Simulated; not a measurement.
The calculation used DFT PBE, scalar-relativistic, plane waves, PAW. Cutoff 420 eV, Γ-centred meshes of about 0.25 Å⁻¹ or finer for metals and 0.3 Å⁻¹ for insulators (2π included), Gaussian smearing. No spin polarisation.

This relaxed Ca2GeN2 cell comes from a structure search over trial cells.

```xyz
5
Lattice="-1.7794 1.7794 6.2515 1.7794 -1.7794 6.2515 1.7794 1.7794 -6.2515" Properties=species:S:1:pos:R:3 pbc="T T T"
Ca    0.0000    0.0000    8.2103
Ca    0.0000    0.0000    4.2926
Ge    0.0000    0.0000    0.0000
N     0.0000    0.0000   10.6352
N     0.0000    0.0000    1.8677
```

Wave vectors count in units of this cell's reciprocal vectors.

Question: Is this structure dynamically stable?

Answer: No. The phonons at Γ go imaginary, to 161i cm⁻¹ at q = (0.00, 0.00, 0.00). (Phonon run: 12×12×12 k mesh, Gaussian smearing of 0.10 eV.) With atoms moved at random and symmetry off, it falls by 52 meV/atom into P-1 (No. 2). Conventional cell: a = 3.694 Å, b = 6.618 Å, c = 7.229 Å, α = 105.6°, β = 92.3°, γ = 105.4°. Ca on its first site has 3 N at 2.37–2.53 Å, 2 N at 2.72–2.82 Å and 4 Ge at 2.92–3.13 Å; Ca on its second site has 5 N at 2.42–2.57 Å; Ge is surrounded by 2 N at 1.87–1.88 Å, 1 Ge at 2.63 Å and 4 Ca at 2.92–3.13 Å; N on its first site has 1 Ge at 1.87 Å, 1 Ca at 2.37 Å and 3 Ca at 2.53–2.57 Å; 1 more site not described.

```xyz
10
Lattice="3.6939 0.0000 0.0000 -1.7571 6.3801 0.0000 -0.2913 -2.0990 6.9113" Properties=species:S:1:pos:R:3 pbc="T T T"
Ca    2.6806    0.2135    2.8680
Ca    2.4971   -0.7362    6.4016
Ca   -1.0350    4.0677    4.0432
Ca   -0.8516    5.0174    0.5097
Ge    0.6663    2.5074    2.2020
Ge    0.9793    1.7737    4.7093
N     1.0255    4.3412    2.1323
N     0.6600    3.3152    5.7352
N     0.6200   -0.0600    4.7790
N     0.9856    0.9659    1.1760
```

Phonons of metals hang on the k mesh and the smearing.

Wall times, where recorded: PBE phonon run, 1.7 min on 3 threads; PBE cell relaxation (2 runs, 5 to 10 atoms), 47 s to 4.3 min each on one thread. They ran on AMD EPYC 9R45 (Zen 5). Launch command of the longest: `dft run input.yaml --threads 1 --pin off --max-ram 2560MiB --backend cpu --events-out ev --progress --plain --runs-dir out`. Each time covers all that its run computed. The hosts were shared, so the times are rough. The program was a development build.
